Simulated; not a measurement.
Input and command of a calculation (plane waves; scalar-relativistic PAW potentials unless the input names others):

```yaml
crystal:
  lattice:
    - [4.2197654262, 0.0, 0.0]
    - [-2.1098827131, 3.6544240571, 0.0]
    - [0.0, 0.0, 6.960306271]
  atoms:
    - { symbol: Ga, position: [0.0, 0.0, 0.4864913553] }
    - { symbol: Ga, position: [0.6666666667, 0.3333333333, 0.0152202295] }
    - { symbol: Sb, position: [0.0, 0.0, 0.8737337401] }
    - { symbol: As, position: [0.6666666667, 0.3333333333, 0.3743546752] }
basis:
  ecutwfc: 420
kpoints:
  mp_grid: { grid: [12, 11, 7] }
hamiltonian:
  xc: pbe
scf:
  occupations: { method: gaussian, width: 0.1 }
  max_iter: 50
output:
  forces: true
  eigenvalues: true
  stress: true
```

```bash
dft run input.yaml --threads 2 --pin off --max-ram 7168MiB --backend cpu --events-out ev --progress --plain --runs-dir out
```

Abridged log:
```
Warning: crystal.symmetry: narrowed to the stabiliser of the k-point mesh — unitary ops 6 → 1; excluded 5 operations that carry a point of the 12×11×7 mesh (shift [0, 0, 0]) off the mesh (the run samples exactly the mesh kpoints.mp_grid names, as under crystal.symmetry.detect: false, and its converged state has the mesh's symmetry, not the crystal's; ε∞, the Born charges and the force constants of a linear response (`dielectric:` by the response, `phonons.method: dfpt`) are averaged over those of the crystal's operations that the state keeps within a tolerance, where `mesh_tensors`, `unaverage ...
Basis set: ecut = 420 eV, 2093 PW (Γ), exchange–correlation on 60×60×96 points (8 copies of the dense FFT grid, shifted against one another)
Bands: 34, of which v1, the nominal top of the filled ones, is band 28 counted from 1 (27 counted from 0)
Symmetry: 1 space group operations
k-points: 463 of 924 (time reversal used)
SCF iter   1: F=—  HF=-18907.516292 eV  |F-HF|=—  |Δ(HF+E_count)|=         —  Δρ=1.89e-3  dr2=1.30e-2  ethr=1.77e-3  ⟨swp⟩=6.1  Hψ=63195  notcnv=0
SCF iter   2: F=—  HF=-18907.512541 eV  |F-HF|=—  |Δ(HF+E_count)|=   3.75e-3  Δρ=1.19e-3  dr2=6.35e-3  ethr=2.32e-5  ⟨swp⟩=2.1  Hψ=23771  notcnv=0
SCF iter   3: F=—  HF=-18907.512040 eV  |F-HF|=—  |Δ(HF+E_count)|=   5.01e-4  Δρ=9.91e-4  dr2=2.09e-3  ethr=1.13e-5  ⟨swp⟩=2.0  Hψ=23388  notcnv=0  defer=1
SCF iter   4: F=—  HF=-18907.511139 eV  |F-HF|=—  |Δ(HF+E_count)|=   9.01e-4  Δρ=4.27e-4  dr2=6.63e-4  ethr=3.74e-6  ⟨swp⟩=2.0  Hψ=23415  notcnv=0  defer=1
SCF iter   5: F=—  HF=-18907.511013 eV  |F-HF|=—  |Δ(HF+E_count)|=   1.26e-4  Δρ=1.78e-4  dr2=1.83e-4  ethr=1.18e-6  ⟨swp⟩=3.0  Hψ=25768  notcnv=0  defer=1
SCF iter   6: F=—  HF=-18907.510975 eV  |F-HF|=—  |Δ(HF+E_count)|=   3.79e-5  Δρ=1.14e-4  dr2=2.98e-5  ethr=3.27e-7  ⟨swp⟩=2.2  Hψ=28050  notcnv=0  defer=1
SCF iter   7: F=—  HF=-18907.510977 eV  |F-HF|=—  |Δ(HF+E_count)|=   2.36e-6  Δρ=7.14e-5  dr2=8.42e-6  ethr=5.33e-8  ⟨swp⟩=2.0  Hψ=28199  notcnv=0
SCF iter   8: F=—  HF=-18907.510979 eV  |F-HF|=—  |Δ(HF+E_count)|=   2.14e-6  Δρ=2.78e-5  dr2=1.36e-6  ethr=1.50e-8  ⟨swp⟩=2.0  Hψ=28097  notcnv=0
SCF iter   9: F=—  HF=-18907.510980 eV  |F-HF|=—  |Δ(HF+E_count)|=   1.02e-6  Δρ=1.86e-5  dr2=3.11e-7  ethr=2.43e-9  ⟨swp⟩=2.0  Hψ=28082  notcnv=0
SCF iter  10: F=-18907.510981 eV  HF=-18907.510981 eV  |F-HF|=4.73e-8  |Δ(HF+E_count)|=   1.85e-8  Δρ=7.08e-6  dr2=8.05e-8  ethr=1.79e-10  ⟨swp⟩=9.7  Hψ=72482  notcnv=0
SCF 1 converged in 10 iterations: F = -18907.510981 eV  dr2 = 8.05e-8
SCF converged after 10 iterations
Free energy (F): -18907.510981 eV
Harris-Foulkes:  -18907.510981 eV  (|F-HF|=4.73e-8)
Internal energy: -18907.510205 eV  (E = F + TS)
E sigma→0 (E₀):  -18907.510593 eV
Entropy (-TS):   -0.000776 eV (-0.194 meV/atom)
Fermi energy:    7.555854 eV
--- Forces (eV/Å), atoms counted from 1 ---
  atom   1  Ga     0.00001234     0.00001568    -0.00317967
  atom   2  Ga    -0.00025420    -0.00022738    -0.00279453
  atom   3  Sb     0.00010929     0.00004132     0.00195573
  atom   4  As     0.00013261     0.00017046     0.00399986
--- Stress (GPa, compression-positive) ---
        0.000176      -0.000806      -0.000201
       -0.000806      -0.000163      -0.000243
       -0.000201      -0.000243       0.021424
  P = ⅓ Tr σ = 0.0071 GPa (0.071 kbar)
```

One setting here is unusual or wrong in general: a mesh that breaks the symmetry (kpoints.mp_grid.grid: [12, 12, 6] → [12, 11, 7]). For this cell it did little harm to the result: the run converged in 10 SCF iterations with an energy at zero smearing 0.01 meV/atom below the reference's, pressure 0.01 GPa, largest force 0.004 eV/Å, no gap on the mesh. The program drops the symmetry operations that the mesh breaks, which leaves more k-points to solve, 463 here. A reference run on usual settings, whose relaxation ended at this geometry, converged, and the end of its own relaxation has pressure 0.01 GPa, largest force 0.003 eV/Å, no gap on the mesh.

It took 35 s on 2 threads of Intel(R) Xeon(R) Platinum 8559C (Emerald Rapids), on a shared host, peak memory 1.4 GiB.